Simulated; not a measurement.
An input:

```yaml
crystal:
  lattice:
    - [-1.4928793108, 1.4928793108, 1.4928793108]
    - [1.4928793108, -1.4928793108, 1.4928793108]
    - [1.4928793108, 1.4928793108, -1.4928793108]
  atoms:
    - { symbol: Cu, position: [0.0, 0.0, 0.0] }
hamiltonian:
  xc: revpbe
  pseudopotentials:
    kind: paw
    paw:
      Cu: "pseudopotentials/Cu.paw"
basis:
  ecutwfc: 420
  fft_grid_basis: typed
kpoints:
  mp_grid: { grid: [17, 17, 17], shift: [0, 0, 0] }
magnetization:
  spin_polarized: false
scf:
  occupations: { method: fermi_dirac, width: 0.1 }
  lower_state_search: "off"
output:
  stress: true
```

and its output:

```
Engine: dft, x86_64-unknown-linux-gnu
Pseudopotentials: kind: paw
Pseudopotential: Cu, paw, valence charge 19, recommended cutoff 420 eV (normal) 
Functional definition: revPBE
  parameter kappa = 1.245
  parameter beta = 0.06672455060314922
  exchange = pbe_x(kappa = kappa, mu = beta*pi^2/3)
  correlation = pbe_c(beta = beta)
Crystal: 1 atoms, lattice volume = 13.309 Å³
Basis set: ecut = 420 eV, 249 PW (Γ)
Bands: 14, of which v1, the nominal top of the filled ones, is band 10 counted from 1 (9 counted from 0)
Symmetry: 48 space group operations
Space group: Im-3m (ITA 229), of the structure as read, at distance tolerance 2.4e-5 Å
k-points: 165 of 4913
Non-local potential: Cu, projectors of the file, l = 0: 3, l = 1: 2, l = 2: 3, l = 3: 1
PAW form: soft (Blöchl's): semilocal exchange-correlation on the pseudo side does not see the compensation charge
PAW frozen core: Cu, regenerated for the run's functional, and the local potential with it (the file was generated under x = pbe(κ = 0.804, μ = 0.2195149727645171), c = pbe(β = 0.06672455060314922))
PAW one-centre angular grid: Cu, 590 points (default); XC on 64 Gauss nodes
Initial density: superposition of atomic densities (neutral atoms: chi_scale 0, normalization atom), corrected by the library's trained network
Initial wavefunctions: pseudopotential atomic-orbital guess
Functional: x = revpbe(κ = 1.245, μ = 0.2195149727645171), c = pbe(β = 0.06672455060314922)
SCF iter   1: F=—  HF=-6628.820042 eV  |F-HF|=—  |Δ(HF+E_count)|=         —  Δρ=6.28e-3  dr2=2.63e-3  ethr=1.77e-3  ⟨swp⟩=5.4  Hψ=11487  notcnv=0
SCF iter   2: F=—  HF=-6628.819598 eV  |F-HF|=—  |Δ(HF+E_count)|=   4.44e-4  Δρ=3.92e-4  dr2=6.57e-6  ethr=1.39e-5  ⟨swp⟩=1.9  Hψ=4439  notcnv=0
SCF iter   3: F=—  HF=-6628.819611 eV  |F-HF|=—  |Δ(HF+E_count)|=   1.30e-5  Δρ=3.66e-4  dr2=5.77e-6  ethr=3.46e-8  ⟨swp⟩=2.0  Hψ=3862  notcnv=0
SCF iter   4: F=—  HF=-6628.819618 eV  |F-HF|=—  |Δ(HF+E_count)|=   7.12e-6  Δρ=6.27e-5  dr2=1.58e-7  ethr=3.04e-8  ⟨swp⟩=2.1  Hψ=2775  notcnv=0
iter 5 did not close the SCF: its close was put off for the readings that it lacked (scf_convergence_deferred on its scf_iter line)
SCF iter   5: F=-6628.819618 eV  HF=-6628.819618 eV  |F-HF|=2.03e-9  |Δ(HF+E_count)|=   2.69e-7  Δρ=5.58e-6  dr2=1.22e-9  ethr=8.33e-10  ⟨swp⟩=2.3  Hψ=3434  notcnv=0
SCF iter   6: F=-6628.819618 eV  HF=-6628.819618 eV  |F-HF|=5.46e-12  |Δ(HF+E_count)|=   2.28e-9  Δρ=3.04e-7  dr2=3.63e-12  ethr=6.44e-12  ⟨swp⟩=1.4  Hψ=6883  notcnv=0
SCF 1 converged in 6 iterations: F = -6628.819618 eV  dr2 = 3.63e-12
SCF converged after 6 iterations
Free energy (F): -6628.819618 eV
Harris-Foulkes:  -6628.819618 eV  (|F-HF|=5.46e-12)
Internal energy: -6628.809580 eV  (E = F + TS)
E sigma→0 (E₀):  -6628.814599 eV
Entropy (-TS):   -0.010038 eV (-10.038 meV/atom)
Fermi energy:    14.442739 eV
--- Per-component energies (eV) ---
  E_band       = -397.838874
  E_kinetic    = 298.475252
  E_local      = -4268.573027  (includes V_loc(G=0)·N_el)
  E_nonlocal   = 391.538313
  E_hartree    = 1874.981607
  E_xc         = -88.577156
  E_vxc        = -114.094649  (∫ρ·V_xc dr)
  E_paw        = -1668.631784  (= ΣΔE_a)
  E_vpaw       = -455.148207  (= ΣTr[D̂ρ^β])
  E_aug_tail   = 0.000266  (compensation charges beyond the density's cutoff)
  E_ewald      = -3167.993097
  E_core_change = -0.029953  (= ΣΔE_core)
  E_smearing   = -0.010038  (= −TS)
  E_closure    = 0.000000  (closes the sum)
  Σ components = -6628.819618   (vs F -6628.819618, Δ=0.00e0)
--- Stress (GPa, compression-positive) ---
       -7.980606      -0.000000       0.000000
       -0.000000      -7.980606      -0.000000
       -0.000000      -0.000000      -7.980606
  P = ⅓ Tr σ = -7.9806 GPa (-79.806 kbar)
```

The revPBE equation of state behind this took 0.98 s (wall time) on 2 threads (processor not recorded). The program was a development build.
